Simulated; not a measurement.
## Formation energy of CeSiO4 (zircon structure)

Method: r²SCAN, scalar-relativistic; no spin polarisation; PAW, 500 eV, Γ-centred 4×4×4 mesh, 0.05 eV Gaussian smearing. The datasets are the program's generated set soft_2.

The start was a prototype's sites filled with these elements; the Crystallography Open Database holds the compound in this structure.

Symmetry: I4_1/amd, No. 141, tetragonal system. The conventional cell has a = 6.994 Å, b = 6.994 Å, c = 6.235 Å, α = 90.00°, β = 90.00°, γ = 90.00°. Si (site symmetry -4m2) has 4 O at 1.63 Å as nearest neighbours. Around Ce (site symmetry -4m2) lie 8 O at 2.30 to 2.42 Å. O (site symmetry m) is surrounded by 1 Si at 1.63 Å. (Shells end 15 % past the nearest neighbour.)

The elements were computed in their standard states (gases as isolated molecules) with the same datasets, cutoff and functional. Total energies depend on the potentials used, so only differences within one code and one set of settings carry meaning.

Energy of the relaxed cell (12 atoms, smearing extrapolated to zero): -19025.565 eV. Elements, in eV/atom: Si -639.067, Ce -6589.699, O -565.983.

What is the formation energy?

[-19025.565 − (2 × -639.067 + 2 × -6589.699 + 8 × -565.983)] / 12 = -3.35 eV/atom, or -323 kJ per mole of atoms.

The value is for 0 K, without zero-point energy and without any correction for the binding of gas molecules. Uncorrected semilocal values for oxides, chalcogenides and halides often miss by tenths of an eV an atom. A negative value shows stability against the elements alone, not against other compounds or structures.

No spin–orbit coupling, a notable omission for heavy elements.

Time and hardware: the r2SCAN single point behind this (12 atoms in its input) needed 39 s (wall time) on 4 threads of Arm Neoverse V1, with a peak memory of 1.2 GiB. Command: `dft run input.yaml --threads 4 --pin off --max-ram 8192MiB --backend cpu --events-out ev --progress --plain --runs-dir out`. The host was shared with other jobs. The program was a development build.
